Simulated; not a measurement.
# Calculated ³⁵Cl NMR of the central transition for SnClF

Cell: a structure deposited in the COD, its atoms then relaxed with PBE in this cell.

```cif
data_SnClF
_symmetry_space_group_name_H-M 'Pnma'
_symmetry_Int_Tables_number 62
_cell_length_a 6.1260
_cell_length_b 4.3650
_cell_length_c 10.1360
_cell_angle_alpha 90.000
_cell_angle_beta 90.000
_cell_angle_gamma 90.000
loop_
_atom_site_label
_atom_site_type_symbol
_atom_site_symmetry_multiplicity
_atom_site_Wyckoff_symbol
_atom_site_fract_x
_atom_site_fract_y
_atom_site_fract_z
Sn Sn 4 c 0.2180 0.2500 0.0867
Cl Cl 4 c 0.4044 0.2500 0.8588
F F 4 c 0.3923 0.2500 0.5193
```

One atom of each set is listed.

Level of theory: DFT, r2SCAN, plane waves and PAW, scalar-relativistic, 500 eV cutoff, Γ-centred 4×5×3 k-points, Fermi–Dirac smearing 0.02 eV.

³⁵Cl has I = 3/2 and Q = -81.12 mb (Pyykkö 2018); at 9.4 T its Larmor frequency is ν₀ = 39.3 MHz. Only the quadrupole interaction is simulated: positions count from each site's isotropic chemical shift, and shift anisotropy, dipolar and J coupling are left out.

Question: Give C_Q, η, the quadrupolar product P_Q = |C_Q|(1 + η²/3)^½, the second-order isotropic shift and the breadth of the pattern (static powder) for each Cl site.

Answer: 

```json
{"site": "Cl", "first shell": "1 Sn at 2.58 Å; also 2 Sn at 3.23 Å", "C_Q (MHz)": "-18.1", "η": "0.06", "P_Q (MHz)": "18.1", "δ_QIS (ppm)": "-5325", "breadth (kHz)": "1147"}
```

δ_QIS = −(ν_Q²/30ν₀²)[I(I+1) − 3/4](1 + η²/3) × 10⁶ ppm with ν_Q = 3|C_Q|/[2I(2I−1)]; it falls as 1/B₀² in ppm, and the breadth as 1/B₀ in kHz.

At Cl V_zz points along its bond to Sn (within 2°).

With ν_Q/ν₀ up to 0.23, terms beyond second order are no longer negligible.

The largest force is 0.4 eV/Å, so the atoms aren't at the calculated equilibrium and relaxing them would move these values. Without spin–orbit coupling (the program notes it for Sn) the gradients can shift by some per cent, and by up to a factor of two, as the program warns.

The run behind this (12 atoms in its input) took 39 s on one thread of Intel Xeon Platinum 8375C (Ice Lake). Launch command: `dft run input.yaml --threads 1 --pin off --max-ram 2560MiB --backend cpu --events-out ev --progress --plain --runs-dir out`. The host was shared, so the time is rough. The program was a development build.
